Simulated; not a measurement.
Input and command of a calculation (plane waves; scalar-relativistic PAW potentials unless the input names others):

```yaml
crystal:
  lattice:
    - [3.554613, -6.133819, -0.515537]
    - [3.56864, 6.137003, 1.116963]
    - [0.962976, 1.530901, 8.2378]
  atoms:
    - { symbol: Sn, position: [0.3570619305, 0.066149786, 0.1997920216] }
    - { symbol: Sn, position: [0.3688552947, 0.3197457272, 0.4718987452] }
    - { symbol: Sn, position: [0.9369812487, 0.2224390658, 0.1977023085] }
    - { symbol: Sn, position: [0.3598223694, 0.7140802922, 0.0812329318] }
    - { symbol: Sn, position: [0.8099057606, 0.6644109245, 0.2141692869] }
    - { symbol: Sn, position: [0.6940291101, 0.1668459047, 0.7580314391] }
    - { symbol: Sn, position: [0.2745453507, 0.3713457487, 0.8351940842] }
    - { symbol: Sn, position: [0.0504997523, 0.7584547739, 0.8040735692] }
    - { symbol: Pt, position: [0.988289636, 0.11987133, 0.6394471799] }
    - { symbol: Pt, position: [0.3688225469, 0.8028591623, 0.6262356122] }
    - { symbol: Pt, position: [0.6589724194, 0.534048573, 0.682495062] }
    - { symbol: Pt, position: [0.6821846226, 0.2308036881, 0.407367642] }
    - { symbol: Pt, position: [0.1367658163, 0.5663660458, 0.3823837685] }
    - { symbol: Pt, position: [0.5942803605, 0.8034495836, 0.3675075001] }
    - { symbol: Pt, position: [0.6597671779, 0.7528308617, 0.8999434993] }
    - { symbol: Pt, position: [0.0424456132, 0.8991557007, 0.4361615984] }
basis:
  ecutwfc: 420
kpoints:
  mp_grid: { grid: [6, 6, 4] }
hamiltonian:
  xc: pbe
scf:
  occupations: { method: gaussian, width: 0.1 }
  max_iter: 80
output:
  forces: true
  eigenvalues: true
  STRESS: true
```

```bash
dft run input.yaml --threads 4 --pin off --max-ram 9216MiB --backend cpu --events-out ev --progress --plain --runs-dir out
```

**Question.** Will this input run?

**Answer.** The program refuses it, because of a misspelt key (the key output.stress typed as STRESS). With the key spelt rightly it is accepted.

Abridged log:
```
Error: YAML parse error: error: line 35 column 3: unknown field `STRESS`, expected one of write_density, write_potential, write_potential_components, volumetric_format, write_bands, fatbands, populations, hubbard, elf, band_densities, bader, dos, optics, efg, charged_corrections, wannier, polarization, topological_invariants, transmission, current_voltage, crpa, pair_interaction, rpa_energy, embedding, core_levels, xc_energy_on_converged_density, boltztrap, local_orbitals, orbitals, eigenstates, states_by_energy, atomic_orbital_hamiltonian, active_space, given_orbital_levels, support_matrices, ...
  --> <input>:35:3
   |
33 |   forces: true
34 |   eigenvalues: true
35 |   STRESS: true
   |   ^ unknown field `STRESS`, expected one of write_density, write_potential, write_potential_components, volumetric_format, write_bands, fatbands, populations, hubbard, elf, band_densities, bader, dos, optics, efg, charged_corrections, wannier, polarization, topological_invariants, transmission, current_voltage, crpa, pair_interaction, rpa_energy, embedding, core_levels, xc_energy_on_converged_density, boltztrap, local_orbitals, orbitals, eigenstates, states_by_energy, atomic_orbital_hamiltonian, active_space, given_orbital_levels, support_matrices, forces, stress, cutoff_correction, eigen ...
```